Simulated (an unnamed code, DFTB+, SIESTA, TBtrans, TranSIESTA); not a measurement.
# Transport through Pt chain with one S atom in line

Which level of theory is enough for the transmission of Pt chain with one S atom in line? The current runs along the third cell vector; the first and last atoms are layers of the leads.

Method: PBE, numerical atomic orbitals (DZP), PseudoDojo norm-conserving files converted to PSML; other levels are named step by step, in the first sound run; inputs show where later runs differ, in SIESTA 5.4.2, TranSIESTA 5.4.2, TBtrans 5.4.2, the unnamed code and DFTB+ 25.1.

Most raw output is cut from this account.

## Step 1: Set-up

The cell holds 13 atoms: 12 Pt and 1 S. Cell: a = 9.000 Å, b = 9.000 Å, c = 30.746 Å, α = 90.0°, β = 90.0°, γ = 90.0°. Regions: left electrode layer, 4 atoms (4 Pt); scattering region, 5 atoms (4 Pt and 1 S); right electrode layer, 4 atoms (4 Pt). Vacuum lies along a and b. The structure's axis is c.

Structure file:

```xyz
13
Lattice="9.0000 0.0000 0.0000 0.0000 9.0000 0.0000 0.0000 0.0000 30.7460" Properties=species:S:1:pos:R:3
Pt    4.5000    4.5000    1.2000
Pt    4.5000    4.5000    3.6000
Pt    4.5000    4.5000    6.0000
Pt    4.5000    4.5000    8.4000
Pt    4.5000    4.5000   10.8000
Pt    4.5000    4.5000   13.2000
S     4.5000    4.5000   15.3730
Pt    4.5000    4.5000   17.5460
Pt    4.5000    4.5000   19.9460
Pt    4.5000    4.5000   22.3460
Pt    4.5000    4.5000   24.7460
Pt    4.5000    4.5000   27.1460
Pt    4.5000    4.5000   29.5460
```

## Step 2: One principal layer of the lead

The half-infinite leads enter through self-energies, which come from the Hamiltonian of one bulk principal layer. This run also gives the lead's Fermi level, to which the junction is matched.

ELEC.fdf

```
SystemLabel ELEC
NumberOfAtoms 4
NumberOfSpecies 2
%block ChemicalSpeciesLabel
  1 78 Pt
  2 16 S
%endblock ChemicalSpeciesLabel
LatticeConstant 1.0 Ang
%block LatticeVectors
  9.000000 0.000000 0.000000
  0.000000 9.000000 0.000000
  0.000000 0.000000 9.600000
%endblock LatticeVectors
AtomicCoordinatesFormat Ang
%block AtomicCoordinatesAndAtomicSpecies
  4.500000 4.500000 1.200000 1
  4.500000 4.500000 3.600000 1
  4.500000 4.500000 6.000000 1
  4.500000 4.500000 8.400000 1
%endblock AtomicCoordinatesAndAtomicSpecies
XC.Functional GGA
XC.Authors PBE
PAO.BasisSize DZP
PAO.EnergyShift 0.01 Ry
PAO.SplitNorm 0.15
Mesh.Cutoff 300 Ry
ElectronicTemperature 300 K
Spin non-polarized
MaxSCFIterations 200
SCF.MustConverge true
SCF.DM.Tolerance 0.0001
SCF.H.Tolerance 0.001 eV
SCF.Mixer.Method Pulay
SCF.Mixer.Weight 0.1
SCF.Mixer.History 10
WriteMullikenPop 1
%block kgrid.MonkhorstPack
  1 0 0 0.0
  0 1 0 0.0
  0 0 32 0.0
%endblock kgrid.MonkhorstPack
Diag.ParallelOverK true
TS.HS.Save true
```

On the command line:

```
> OMP_NUM_THREADS=1 siesta ELEC.fdf > dzp.lead.out
```

This step gave:

| Item | Value |
| --- | --- |
| free energy | -14195.3203 eV |
| Fermi energy | -5.133 eV |
| orbitals | 76 |
| largest coupling past the next principal layer | 0 eV |

SIESTA lists orbital radii in bohr. The longest on the lead's atoms, 6.39 bohr, is 3.38 Å, so two such orbitals overlap up to 6.77 Å; the nearest atoms of layers two apart are 12.00 Å apart. The projectors of the pseudopotentials let the Hamiltonian reach a little farther than the overlap.

A principal layer may touch only the next one. The stored Hamiltonian has no element past the next layer.

## Step 3: Self-consistent junction, 0 V, case PBE, DZP

This step: PBE, numerical atomic orbitals (DZP), PseudoDojo norm-conserving files converted to PSML; open system by non-equilibrium Green functions (TranSIESTA 5.4.2).

The scattering region is made self-consistent with the leads attached; the density comes from a contour in the complex plane, and the charge is free to flow in or out.

DEV.fdf

```
SystemLabel DEV
NumberOfAtoms 13
NumberOfSpecies 2
%block ChemicalSpeciesLabel
  1 78 Pt
  2 16 S
%endblock ChemicalSpeciesLabel
LatticeConstant 1.0 Ang
%block LatticeVectors
  9.000000 0.000000 0.000000
  0.000000 9.000000 0.000000
  0.000000 0.000000 30.746000
%endblock LatticeVectors
AtomicCoordinatesFormat Ang
%block AtomicCoordinatesAndAtomicSpecies
  4.500000 4.500000 1.200000 1
  4.500000 4.500000 3.600000 1
  4.500000 4.500000 6.000000 1
  4.500000 4.500000 8.400000 1
  4.500000 4.500000 10.800000 1
  4.500000 4.500000 13.200000 1
  4.500000 4.500000 15.373000 2
  4.500000 4.500000 17.546000 1
  4.500000 4.500000 19.946000 1
  4.500000 4.500000 22.346000 1
  4.500000 4.500000 24.746000 1
  4.500000 4.500000 27.146000 1
  4.500000 4.500000 29.546000 1
%endblock AtomicCoordinatesAndAtomicSpecies
XC.Functional GGA
XC.Authors PBE
PAO.BasisSize DZP
PAO.EnergyShift 0.01 Ry
PAO.SplitNorm 0.15
Mesh.Cutoff 300 Ry
ElectronicTemperature 300 K
Spin non-polarized
MaxSCFIterations 200
SCF.MustConverge true
SCF.DM.Tolerance 0.002
SCF.H.Tolerance 0.03 eV
TS.SCF.DM.Tolerance 0.0001
TS.SCF.H.Tolerance 2.205e-04 Ry
SCF.Mixer.Method Pulay
SCF.Mixer.Weight 0.1
SCF.Mixer.History 10
WriteMullikenPop 1
%block kgrid.MonkhorstPack
  1 0 0 0.0
  0 1 0 0.0
  0 0 5 0.0
%endblock kgrid.MonkhorstPack
%block TS.Elecs
  Left
  Right
%endblock TS.Elecs
%block TS.Elec.Left
  HS ELEC.TSHS
  chemical-potential Left
  semi-inf-direction -A3
  electrode-position 1
  bulk true
  Eta 0.0001 eV
  Out-of-core true
  tbt.Out-of-core false
%endblock TS.Elec.Left
%block TS.Elec.Right
  HS ELEC.TSHS
  chemical-potential Right
  semi-inf-direction +A3
  electrode-position end -1
  bulk true
  Eta 0.0001 eV
  Out-of-core true
  tbt.Out-of-core false
%endblock TS.Elec.Right
%block TS.ChemPots
  Left
  Right
%endblock TS.ChemPots
%block TS.ChemPot.Left
  mu V/2
  contour.eq
    begin
      C-Left
      T-Left
    end
%endblock TS.ChemPot.Left
%block TS.Contour.C-Left
  part circle
  from -120.0 eV + V/2 to -10 kT + V/2
  points 40
  method g-legendre
%endblock TS.Contour.C-Left
%block TS.Contour.T-Left
  part tail
  from prev to inf
  points 10
  method g-fermi
%endblock TS.Contour.T-Left
%block TS.ChemPot.Right
  mu -V/2
  contour.eq
    begin
      C-Right
      T-Right
    end
%endblock TS.ChemPot.Right
%block TS.Contour.C-Right
  part circle
  from -120.0 eV - V/2 to -10 kT - V/2
  points 40
  method g-legendre
%endblock TS.Contour.C-Right
%block TS.Contour.T-Right
  part tail
  from prev to inf
  points 10
  method g-fermi
%endblock TS.Contour.T-Right
TS.Elecs.Neglect.Principal true
TS.Contours.Eq.Pole 2.5 eV
%block TS.Contours.nEq
  neq
%endblock TS.Contours.nEq
%block TS.Contour.nEq.neq
  part line
  from -|V|/2 - 5 kT to |V|/2 + 5 kT
  delta 0.02 eV
  method mid-rule
%endblock TS.Contour.nEq.neq
Diag.ParallelOverK true
SaveElectrostaticPotential true
DM.UseSaveDM true
SolutionMethod transiesta
TS.Voltage 0 eV
TS.SCF.dQ.Converge false
TS.Contours.nEq.Eta 0.005 eV
```

On the command line:

```
> OMP_NUM_THREADS=1 siesta DEV.fdf > dzp.scf0.out
```

This step gave:

* orbitals: 241
* excess charge of the open region: 0.00359 e

The open region is not held to a fixed charge; it ends 0.0036 electron over neutrality, which is small.

## Step 4: T(E) at 0 V, case PBE, DZP

This step: PBE, numerical atomic orbitals (DZP), PseudoDojo norm-conserving files converted to PSML; open system by non-equilibrium Green functions (TBtrans 5.4.2).

T(E) comes from the Green function of the saved Hamiltonian with both leads attached, energy by energy.

TBT.fdf

```
TS.Voltage 0 eV
%block TBT.k
  1 0 0 0.0
  0 1 0 0.0
  0 0 1 0.0
%endblock TBT.k
%block TBT.Contour.line
  from -2.0125 eV to 2.0125 eV
  delta 0.025 eV
  method mid-rule
%endblock TBT.Contour.line
TBT.T.Bulk true
TBT.DOS.Gf true
TBT.T.Eig 3
TBT.Elecs.Eta 0.0001 eV
TBT.DOS.A true
TBT.Current.Orb true
%include DEV.fdf
```

On the command line:

```
> OMP_NUM_THREADS=1 tbtrans TBT.fdf > dzp.tbt0.out
```

Numbers from this step:

```yaml
transmission_at_the_fermi_level: 2.636
open_channels_of_the_lead: 3.998
conductance: 2.636 G₀
thermopower: 0.3760 μV/K
```

One spin. Table of transmission by energy, zero at the Fermi level:

energy (eV), transmission and a bar from the least value:
```
   -2.000       2.78 #############################
   -1.900       2.78 #############################
   -1.800       2.80 ##############################
   -1.700       2.81 ##############################
   -1.600       2.83 ##############################
   -1.500       2.82 ##############################
   -1.400       2.82 ##############################
   -1.300       2.81 ##############################
   -1.200       2.80 ##############################
   -1.100       2.79 #############################
   -1.000       2.77 #############################
   -0.900       2.77 #############################
   -0.800       2.77 #############################
   -0.700       2.75 #############################
   -0.600       2.72 #############################
   -0.500       2.70 ############################
   -0.400       2.69 ############################
   -0.300       2.68 ############################
   -0.200       2.66 ############################
   -0.100       2.65 ############################
    0.000       2.64 ############################
    0.100       2.62 ###########################
    0.200       2.60 ###########################
    0.300       2.56 ###########################
    0.400       2.29 #######################
    0.500       2.08 #####################
    0.600       1.78 #################
    0.700       1.10 #########
    0.800       0.46 #
    0.900       0.45 
    1.000       0.44 
    1.100       0.44 
    1.200       0.43 
    1.300       0.43 
    1.400       0.43 
    1.500       0.43 
    1.600       0.42 
    1.700       0.42 
    1.800       0.42 
    1.900       0.42 
    2.000       0.41
```

Mulliken DOS an atom, one spin over height of the atomic layer and energy from the Fermi level.

Ten even steps from '0' (0.0 states/eV) to '9' (5.7 states/eV), each cell a mean:
```
00000
00000
00000
00000
00000
00000
00000
00000
00000
10001
11011
11011
94049
34043
16061
47074
63036
21012
11011
10001
00000
00000
```
Columns: height of the atomic layer (Å) from 10.8 to 19.9; rows upwards: energy from the Fermi level (eV) from -2 to 2.

One spin. Open channels of the lead against energy, zero at the Fermi level:

```tsv
energy (eV)	open channels of the lead
-2.000	3.00
-1.900	3.00
-1.800	3.00
-1.700	3.00
-1.600	4.00
-1.500	4.00
-1.400	4.00
-1.300	4.00
-1.200	4.00
-1.100	5.99
-1.000	5.99
-0.900	5.99
-0.800	5.99
-0.700	5.99
-0.600	5.99
-0.500	5.99
-0.400	5.99
-0.300	5.99
-0.200	4.00
-0.100	4.00
0.000	4.00
0.100	4.00
0.200	4.00
0.300	4.00
0.400	3.00
0.500	3.00
0.600	3.00
0.700	3.00
0.800	1.000
0.900	1.000
1.000	1.000
1.100	1.000
1.200	1.000
1.300	1.000
1.400	1.000
1.500	1.000
1.600	1.000
1.700	1.000
1.800	1.000
1.900	1.000
2.000	1.000
```

The density of states, device has structure finer than the step of the table below, so its rows give means over 0.1 eV, whole bins alone (the curve runs from -2 to 2 eV). Peaks (eV: height): -0.90: 14.9, -0.23: 27.6.

One spin; device region. Density of states, device against energy, zero at the Fermi level; means over each step:

energy (eV), density of states, device (states/eV) and a bar:
```
     -1.9        1.8 ###
     -1.8        1.9 ###
     -1.7        1.9 ###
     -1.6        2.6 ####
     -1.5        3.4 ######
     -1.4        3.7 #######
     -1.3        3.8 #######
     -1.2        3.7 #######
     -1.1        7.5 ##############
     -1.0       12.4 #######################
     -0.9       14.7 ############################
     -0.8       12.7 ########################
     -0.7        9.5 ##################
     -0.6        8.2 ###############
     -0.5        8.7 ################
     -0.4       10.7 ####################
     -0.3       15.8 ##############################
     -0.2       11.6 ######################
     -0.1        3.4 ######
      0.0        3.5 ######
      0.1        3.6 ######
      0.2        3.7 #######
      0.3        3.2 ######
      0.4        2.0 ###
      0.5        1.8 ###
      0.6        1.7 ###
      0.7        1.3 ##
      0.8        0.4 
      0.9        0.4 
      1.0        0.3 
      1.1        0.3 
      1.2        0.3 
      1.3        0.3 
      1.4        0.3 
      1.5        0.3 
      1.6        0.3 
      1.7        0.3 
      1.8        0.3 
      1.9        0.3
```

Table of eigenchannel transmission by energy, zero at the Fermi level:

```tsv
energy (eV)	channel 1	channel 2	channel 3
-2.000	0.947	0.947	0.882
-1.900	0.944	0.944	0.896
-1.800	0.942	0.942	0.911
-1.700	0.941	0.941	0.928
-1.600	0.946	0.941	0.941
-1.500	0.942	0.942	0.940
-1.400	0.943	0.943	0.932
-1.300	0.945	0.945	0.920
-1.200	0.947	0.947	0.904
-1.100	0.949	0.949	0.886
-1.000	0.951	0.951	0.865
-0.900	0.953	0.953	0.844
-0.800	0.954	0.954	0.823
-0.700	0.955	0.955	0.804
-0.600	0.956	0.956	0.788
-0.500	0.956	0.956	0.775
-0.400	0.955	0.955	0.766
-0.300	0.953	0.953	0.760
-0.200	0.949	0.949	0.758
-0.100	0.944	0.944	0.759
0.000	0.936	0.936	0.763
0.100	0.924	0.924	0.771
0.200	0.907	0.907	0.783
0.300	0.882	0.882	0.796
0.400	0.842	0.842	0.607
0.500	0.775	0.775	0.532
0.600	0.644	0.644	0.493
0.700	0.471	0.315	0.315
0.800	0.456	2.1e-6	2.1e-6
0.900	0.447	2.1e-7	2.1e-7
1.000	0.440	1.3e-8	1.3e-8
1.100	0.436	2.8e-9	2.8e-9
1.200	0.433	9.1e-10	9.1e-10
1.300	0.430	3.8e-10	3.8e-10
1.400	0.428	1.8e-10	1.8e-10
1.500	0.426	1.0e-10	1.0e-10
1.600	0.424	6.1e-11	6.1e-11
1.700	0.421	4.0e-11	4.0e-11
1.800	0.419	2.7e-11	2.7e-11
1.900	0.416	2.0e-11	2.0e-11
2.000	0.413	1.5e-11	1.5e-11
```

The conductance is 2.64 G0. The largest eigenchannels at the Fermi level pass 0.94, 0.94 and 0.76. By hand: With G0 = 2e²/h = 77.48 µS, G = 2.64 × 77.48 µS = 204 µS, a resistance of 4.90 kΩ. Mott's formula S = −(π²k²T/3e) d ln T/dE has the factor 7.33 µV/K × eV at 300 K; T(−0.05 eV) = 2.642 and T(+0.05 eV) = 2.629 give a slope of -0.0497 per eV and S ≈ 0.365 µV/K, against 0.376 from the full integral. The shot noise follows from the channels: F = ΣT(1 − T)/ΣT = 0.301 / 2.64 = 0.11.

## Step 5: The same cell by plane waves

This step: PBE, plane waves with PAW; transmission by layers (unnamed code).

Plane waves have no basis tied to the atoms, so this run checks the orbital bases from outside. It uses PAW potentials and a periodic cell whose end atoms stand for the leads. Level: PBE, plane waves with PAW; transmission by layers.

input.yaml

```yaml
crystal:
  lattice:
    - [9.0, 0.0, 0.0]
    - [0.0, 9.0, 0.0]
    - [0.0, 0.0, 30.746]
  atoms:
    - { symbol: Pt, position: [0.5, 0.5, 0.0390294672] }
    - { symbol: Pt, position: [0.5, 0.5, 0.1170884017] }
    - { symbol: Pt, position: [0.5, 0.5, 0.1951473362] }
    - { symbol: Pt, position: [0.5, 0.5, 0.2732062707] }
    - { symbol: Pt, position: [0.5, 0.5, 0.3512652052] }
    - { symbol: Pt, position: [0.5, 0.5, 0.4293241397] }
    - { symbol: S, position: [0.5, 0.5, 0.5] }
    - { symbol: Pt, position: [0.5, 0.5, 0.5706758603] }
    - { symbol: Pt, position: [0.5, 0.5, 0.6487347948] }
    - { symbol: Pt, position: [0.5, 0.5, 0.7267937293] }
    - { symbol: Pt, position: [0.5, 0.5, 0.8048526638] }
    - { symbol: Pt, position: [0.5, 0.5, 0.8829115983] }
    - { symbol: Pt, position: [0.5, 0.5, 0.9609705328] }
kpoints:
  mp_grid: { grid: [1, 1, 3] }
hamiltonian:
  xc: pbe
scf:
  occupations: { method: fermi_dirac, width: 0.05 }
output:
  transmission:
    leads: [[0, 1]]
    e_range: [-2.0, 2.0]
    de: 0.05
    kmesh: [1, 1]
    reduced_basis: true
  write_potential: true
  write_density: true
  volumetric_format: npy
```

On the command line:

```
> dft run input.yaml --threads 1 --pin off --max-ram 4096MiB --backend cpu --events-out ev --progress --plain --runs-dir out
```

Elapsed: 2.9 min, on 1 thread; peak memory 2.4 GiB.

Numbers from this step:

- free energy: -151147.4604 eV
- transmission at the Fermi level: 2.711

One spin. Table of transmission by energy, zero at the Fermi level:

energy (eV), transmission and a bar from the least value:
```
   -2.000       2.79 #############################
   -1.800       2.81 #############################
   -1.600       2.86 ##############################
   -1.400       2.86 ##############################
   -1.200       2.85 ##############################
   -1.000       2.83 ##############################
   -0.800       2.73 ############################
   -0.600       2.72 ############################
   -0.400       2.75 #############################
   -0.200       2.74 ############################
    0.000       2.71 ############################
    0.200       2.71 ############################
    0.400       2.31 #######################
    0.600       1.87 ##################
    0.800       0.92 ######
    1.000       0.48 
    1.200       0.47 
    1.400       0.46 
    1.600       0.46 
    1.800       0.45 
    2.000       0.45
```

One spin. Table of open channels of the lead by energy, zero at the Fermi level:

```tsv
energy (eV)	open channels of the lead
-2.000	3
-1.800	3
-1.600	3
-1.400	6
-1.200	6
-1.000	6
-0.800	6
-0.600	6
-0.400	6
-0.200	4
0.000	4
0.200	4
0.400	3
0.600	3
0.800	3
1.000	1
1.200	1
1.400	1
1.600	1
1.800	1
2.000	1
```

The transmission at the Fermi level is 2.71.

The transmission at the Fermi level comes to 2.71.

## Step 6: The junction at zero bias, case basis SZP

This step: PBE, numerical atomic orbitals (SZP), PseudoDojo norm-conserving files converted to PSML; open system by non-equilibrium Green functions (TranSIESTA 5.4.2).

Changed here: basis SZP. A smaller basis is cheaper as a rule and a larger one more complete; the conductance shows what that is worth. The electrode was run again at this level first.

Edit DEV.fdf of step 3 so:

```diff
@@ -31,3 +31,3 @@
 XC.Authors PBE
-PAO.BasisSize DZP
+PAO.BasisSize SZP
 PAO.EnergyShift 0.01 Ry
```

On the command line:

```
> OMP_NUM_THREADS=1 siesta DEV.fdf > szp.scf0.out
```

Numbers from this step:

* orbitals: 165
* excess charge of the open region: 0.00214 e

The open region is not held to a fixed charge; it ends 0.0021 electron over neutrality, which is small.

## Step 7: T(E) at 0 V, case basis SZP

This step: PBE, numerical atomic orbitals (SZP), PseudoDojo norm-conserving files converted to PSML; open system by non-equilibrium Green functions (TBtrans 5.4.2).

TBT.fdf is that of step 4.

On the command line:

```
> OMP_NUM_THREADS=1 tbtrans TBT.fdf > szp.tbt0.out
```

One spin. Table of transmission by energy, zero at the Fermi level:

```tsv
energy (eV)	transmission
-2.000	2.78
-1.900	2.79
-1.800	2.80
-1.700	2.81
-1.600	2.83
-1.500	2.84
-1.425	2.86
-1.400	2.85
-1.300	2.85
-1.200	2.84
-1.100	2.83
-1.000	2.83
-0.900	2.83
-0.800	2.82
-0.700	2.80
-0.600	2.77
-0.500	2.76
-0.400	2.74
-0.300	2.74
-0.200	2.71
-0.100	2.70
0.000	2.69
0.100	2.68
0.200	2.66
0.300	2.63
0.400	2.55
0.500	2.26
0.600	2.03
0.700	1.55
0.800	0.436
0.900	0.425
1.000	0.417
1.100	0.411
1.200	0.406
1.300	0.402
1.400	0.399
1.500	0.395
1.600	0.392
1.700	0.388
1.800	0.384
1.900	0.380
2.000	0.375
```

The conductance is 2.69 G0, 2.2 % over that of the case PBE, DZP. The largest eigenchannels at the Fermi level pass 0.96, 0.96 and 0.77. By hand: Mott's formula S = −(π²k²T/3e) d ln T/dE has the factor 7.33 µV/K × eV at 300 K; T(−0.05 eV) = 2.700 and T(+0.05 eV) = 2.688 give a slope of -0.0443 per eV and S ≈ 0.325 µV/K, against 0.333 from the full integral.

## Step 8: The junction as a periodic cell, case GFN1-xTB

This step: GFN1-xTB Hamiltonian of the periodic cell between leads' self-energies (DFTB+ 25.1).

Changed here: GFN1-xTB. A cheaper Hamiltonian on the same geometry shows what the approximation costs. The periodic cell gives self-consistent charges, from which the Hamiltonian is then written out; one principal layer of the lead was run in the same way.

dftb_in.hsd

```
Geometry = GenFormat {
  <<< "geo.gen"
}
Hamiltonian = xTB {
  Method = "GFN1-xTB"
  SccTolerance = 1e-06
  MaxSccIterations = 300
  Mixer = Broyden {
    MixingParameter = 0.1
  }
  Filling = Fermi {
    Temperature [K] = 300
  }
  KPointsAndWeights = SupercellFolding {
    1 0 0
    0 1 0
    0 0 2
    0.0 0.0 0.0
  }
}
Options {
  WriteChargesAsText = Yes
}
Analysis {
  MullikenAnalysis = Yes
  PrintForces = Yes
}
ParserOptions {
  ParserVersion = 14
}
```

geo.gen

```
13 S
  Pt S
   1 1     4.500000     4.500000     1.200000
   2 1     4.500000     4.500000     3.600000
   3 1     4.500000     4.500000     6.000000
   4 1     4.500000     4.500000     8.400000
   5 1     4.500000     4.500000    10.800000
   6 1     4.500000     4.500000    13.200000
   7 2     4.500000     4.500000    15.373000
   8 1     4.500000     4.500000    17.546000
   9 1     4.500000     4.500000    19.946000
  10 1     4.500000     4.500000    22.346000
  11 1     4.500000     4.500000    24.746000
  12 1     4.500000     4.500000    27.146000
  13 1     4.500000     4.500000    29.546000
  0.0 0.0 0.0
  9.000000 0.000000 0.000000
  0.000000 9.000000 0.000000
  0.000000 0.000000 30.746000
```

On the command line:

```
> OMP_NUM_THREADS=1 dftb+ > dftb.out
```

Numbers from this step:

| Property | Result |
| --- | --- |
| Fermi energy | -11.45 eV |

(Part 1 of 2 ends here.)

[Logs are printed without paths, hosts, clocks, repeated set-up lines and the standing remarks that a program may print on its own settings, such as how far it seeks lower states.]

[Hosts, paths, dates, database ids (printed as entryN), source tags and the programs' standing remarks are cut or masked in the printed files.]
